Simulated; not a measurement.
Input

```yaml
crystal:
  lattice:
    - [-2.6568890876, 2.6598844024, 1.4671350163]
    - [2.6598844024, -2.6568890876, 1.4671350163]
    - [2.6722189381, 2.6722189381, -1.4616490918]
  atoms:
    - { symbol: Ge, position: [0.9999201564, 7.98436e-05, 0.0] }
    - { symbol: Ge, position: [0.7500798436, 0.2499201564, 0.5] }
hamiltonian:
  xc: pbe
  pseudopotentials:
    kind: paw
    paw:
      Ge: "pseudopotentials/Ge.paw"
basis:
  ecutwfc: 420
  fft_grid_basis: typed
kpoints:
  mp_grid: { grid: [14, 14, 10], shift: [0, 0, 0] }
magnetization:
  spin_polarized: false
scf:
  occupations: { method: fermi_dirac, width: 0.1 }
  lower_state_search: "off"
output:
  stress: true
```

Terminal output

```
Engine: dft, x86_64-unknown-linux-gnu
Pseudopotentials: kind: paw
Pseudopotential: Ge, paw, valence charge 14, recommended cutoff 420 eV (normal) 
Functional definition: PBE
  parameter kappa = 0.804
  parameter beta = 0.06672455060314922
  exchange = pbe_x(kappa = kappa, mu = beta*pi^2/3)
  correlation = pbe_c(beta = beta)
Crystal: 2 atoms, lattice volume = 41.712 Å³
Basis set: ecut = 420 eV, 813 PW (Γ)
Bands: 18, of which v1, the nominal top of the filled ones, is band 14 counted from 1 (13 counted from 0)
Symmetry: 4 space group operations
Space group: C2/c (ITA 15), of the structure as read, at distance tolerance 3.5e-5 Å
k-points: 534 of 1960
Non-local potential: Ge, projectors of the file, l = 0: 2, l = 1: 2, l = 2: 3, l = 3: 1
PAW form: soft (Blöchl's): semilocal exchange-correlation on the pseudo side does not see the compensation charge
PAW one-centre angular grid: Ge, 590 points (default); XC on 64 Gauss nodes
Initial density: superposition of atomic densities (neutral atoms: chi_scale 0, normalization atom), corrected by the library's trained network
Initial wavefunctions: pseudopotential atomic-orbital guess
Functional: x = pbe(κ = 0.804, μ = 0.2195149727645171), c = pbe(β = 0.06672455060314922)
SCF iter   1: F=—  HF=-8589.473619 eV  |F-HF|=—  |Δ(HF+E_count)|=         —  Δρ=1.30e-3  dr2=4.55e-4  ethr=1.77e-3  ⟨swp⟩=5.1  Hψ=39352  notcnv=0
SCF iter   2: F=—  HF=-8589.473311 eV  |F-HF|=—  |Δ(HF+E_count)|=   3.08e-4  Δρ=8.03e-4  dr2=1.84e-4  ethr=1.62e-6  ⟨swp⟩=2.0  Hψ=21278  notcnv=0
SCF iter   3: F=—  HF=-8589.473362 eV  |F-HF|=—  |Δ(HF+E_count)|=   5.06e-5  Δρ=4.04e-4  dr2=4.98e-5  ethr=6.59e-7  ⟨swp⟩=2.0  Hψ=15266  notcnv=0
SCF iter   4: F=—  HF=-8589.473382 eV  |F-HF|=—  |Δ(HF+E_count)|=   1.96e-5  Δρ=1.25e-4  dr2=2.97e-6  ethr=1.78e-7  ⟨swp⟩=2.0  Hψ=11784  notcnv=0
SCF iter   5: F=—  HF=-8589.473378 eV  |F-HF|=—  |Δ(HF+E_count)|=   4.23e-6  Δρ=3.19e-5  dr2=2.54e-7  ethr=1.06e-8  ⟨swp⟩=2.0  Hψ=17025  notcnv=0
SCF iter   6: F=-8589.473378 eV  HF=-8589.473378 eV  |F-HF|=2.65e-9  |Δ(HF+E_count)|=   2.48e-8  Δρ=5.26e-6  dr2=6.25e-9  ethr=3.57e-10  ⟨swp⟩=4.0  Hψ=31893  notcnv=0
SCF 1 converged in 6 iterations: F = -8589.473378 eV  dr2 = 6.25e-9
SCF converged after 6 iterations
Free energy (F): -8589.473378 eV
Harris-Foulkes:  -8589.473378 eV  (|F-HF|=2.65e-9)
Internal energy: -8589.440981 eV  (E = F + TS)
E sigma→0 (E₀):  -8589.457179 eV
Entropy (-TS):   -0.032397 eV (-16.198 meV/atom)
Fermi energy:    9.429151 eV
--- Per-component energies (eV) ---
  E_band       = -266.628445
  E_kinetic    = 218.824910
  E_local      = -4476.160061  (includes V_loc(G=0)·N_el)
  E_nonlocal   = 831.509097
  E_hartree    = 1951.314661
  E_xc         = -149.976013
  E_vxc        = -127.499159  (∫ρ·V_xc dr)
  E_paw        = -4034.357016  (= ΣΔE_a)
  E_vpaw       = -615.938809  (= ΣTr[D̂ρ^β])
  E_aug_tail   = 0.000563  (compensation charges beyond the density's cutoff)
  E_ewald      = -2930.597121
  E_smearing   = -0.032397  (= −TS)
  E_closure    = -0.000000  (closes the sum)
  Σ components = -8589.473378   (vs F -8589.473378, Δ=0.00e0)
--- Stress (GPa, compression-positive) ---
       -4.528881      -0.323177      -0.032020
       -0.323177      -4.528881      -0.032020
       -0.032020      -0.032020      -4.016910
  P = ⅓ Tr σ = -4.3582 GPa (-43.582 kbar)
```

Command:

```sh
dft run input.yaml --threads 1 --pin off --max-ram 3584MiB --backend cpu --events-out ev --progress --plain --runs-dir out
```

On 1 thread of Intel(R) Xeon(R) Platinum 8259CL CPU @ 2.50GHz (Skylake/Cascade Lake) (shared host) this took about 30 s of wall time and 26 s of CPU time.
